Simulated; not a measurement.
Theory: DFT PBE, scalar-relativistic, plane waves, PAW. Cutoff 420 eV, Γ-centred meshes of about 0.25 Å⁻¹ or finer for metals and 0.3 Å⁻¹ for insulators (2π included), Gaussian smearing. Collinear spin where magnetic atoms keep a moment.

Temperature and zero-point effects are left out.

Two relaxed structures of VPdCl4:

A. (opposed, unequal moments up to 1.2 μB) Space group I-42m (No. 121), tetragonal, a = 5.567 Å, c = 11.593 Å. V is surrounded by 4 Cl at 2.20 Å; Pd is surrounded by 4 Cl at 2.48 Å; Cl has 1 V at 2.20 Å and 1 Pd at 2.48 Å.

B. (ferromagnetic moments up to 1.5 μB) Space group P4/mmm (No. 123), tetragonal, a = 5.016 Å, c = 8.355 Å. V is surrounded by 2 Cl at 2.21 Å and 4 Cl at 2.51 Å; Pd has 4 Cl at 2.51 Å; around Cl on a site of symmetry 4mm lies 1 V at 2.21 Å; Cl on a site of symmetry mmm has 2 Pd at 2.51 Å and 2 V at 2.51 Å.

**Question.** Which is lower in energy, and by how much?

**Answer.** A is lower, by 168 meV/atom. A has space group I-42m (No. 121), 29.9 Å³/atom and no gap on its mesh; B has space group P4/mmm (No. 123), 35.0 Å³/atom and no gap. Counting Cl atoms around Pd and V (those within 1.25 times the shortest such distance or 1.15 times the sum of covalent radii; a plus sign parts nearer from farther groups), A has V 4, Pd 4 and B has V 2+4, Pd 4. Their magnetic states differ too, which can make part of the margin. Both come from trial cells of a structure search.

No dispersion correction is applied, so the spacing and binding between layers, chains or molecules are poorly described (I-42m, P4/mmm), and this can change margins and order among such cells. No Hubbard U is applied to the 3d shell of V. The magnetic state reached may not be the lowest. In such compounds a missing gap is often an artefact of a semilocal functional without U, since the open shell pins the Fermi level. Cells relaxed within their symmetry can be saddle points. Some candidate types were left out of the draw beforehand, so a known form may be missing.

Of two of the runs behind this (PBE cell relaxation; inputs of 6 atoms), the shorter took 3.9 min of wall time and the longer 4.6 min, on one thread of Arm Neoverse V1. Launch command: `dft run input.yaml --threads 1 --pin off --max-ram 2560MiB --backend cpu --events-out ev --progress --plain --runs-dir out`. The hosts were shared with other jobs. The program was a development build.
